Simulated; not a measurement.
A simulated pattern of a form of Ta₇Ti. Kinematic powder pattern with Cu Kα radiation (1.5418 Å), neutral-atom form factors and the Lorentz–polarisation factor, no thermal motion; peaks from 8° to 90° over 1 % of the strongest.

| 2θ (°) | d (Å) | I (%) |
| --- | --- | --- |
| 10.05 | 8.804 | 3.8 |
| 13.41 | 6.603 | 1.6 |
| 31.84 | 2.810 | 1.2 |
| 33.83 | 2.650 | 1.7 |
| 36.04 | 2.492 | 2.6 |
| 38.36 | 2.347 | 51 |
| 38.46 | 2.341 | 100 |
| 55.37 | 1.659 | 18 |
| 55.68 | 1.651 | 8.5 |
| 69.43 | 1.354 | 36 |
| 69.64 | 1.350 | 17 |
| 82.14 | 1.173 | 5.7 |
| 82.41 | 1.170 | 11 |

The cell is a computed one, relaxed with DFT PBE, scalar-relativistic, plane waves, PAW, from a structure search; it needn't be the ground state.

Problem. Which cell and structure give it?

Solution. Space group P4/nmm (No. 129), tetragonal, a = 3.319 Å, c = 26.411 Å. Ti has 4 Ta at 2.83 Å, 4 Ti at 2.89 Å, 2 Ta at 3.21–3.27 Å and 4 Ti at 3.32 Å; around Ta on its first site lie 8 Ta at 2.88 Å and 6 Ta at 3.31–3.32 Å; around Ta on its second site lie 8 Ta at 2.87–2.88 Å and 6 Ta at 3.31–3.33 Å; Ta on its third site is surrounded by 8 Ta at 2.87–2.88 Å and 6 Ta at 3.32–3.34 Å; Ta on its fourth site has 8 Ta at 2.87–2.88 Å and 6 Ta at 3.32–3.33 Å; 3 more sites not described.

```cif
data_structure
_symmetry_space_group_name_H-M 'P4/nmm:1'
_symmetry_Int_Tables_number 129
_cell_length_a 3.3188
_cell_length_b 3.3188
_cell_length_c 26.4113
_cell_angle_alpha 90.000
_cell_angle_beta 90.000
_cell_angle_gamma 90.000
_cell_volume 290.90
loop_
_atom_site_label
_atom_site_type_symbol
_atom_site_symmetry_multiplicity
_atom_site_Wyckoff_symbol
_atom_site_fract_x
_atom_site_fract_y
_atom_site_fract_z
_atom_site_occupancy
Ti1 Ti 2 c 0.00000 0.50000 0.96797 1
Ta1 Ta 2 c 0.50000 0.00000 0.40577 1
Ta2 Ta 2 c 0.00000 0.50000 0.46876 1
Ta3 Ta 2 c 0.50000 0.00000 0.27990 1
Ta4 Ta 2 c 0.00000 0.50000 0.34269 1
Ta5 Ta 2 c 0.00000 0.50000 0.84640 1
Ta6 Ta 2 c 0.50000 0.00000 0.78323 1
Ta7 Ta 2 c 0.50000 0.00000 0.90823 1
```

This is the computed cell; others can give like lines.

Timing: one of the runs behind this, the PBE cell relaxation (16 atoms in its input), took 6.9 min on one thread of AMD EPYC 7R43 (Zen 3), with a peak memory of 1.3 GiB. Launch command: `dft run input.yaml --threads 1 --pin off --max-ram 2560MiB --backend cpu --events-out ev --progress --plain --runs-dir out`. The host was shared, and the program was a development build.
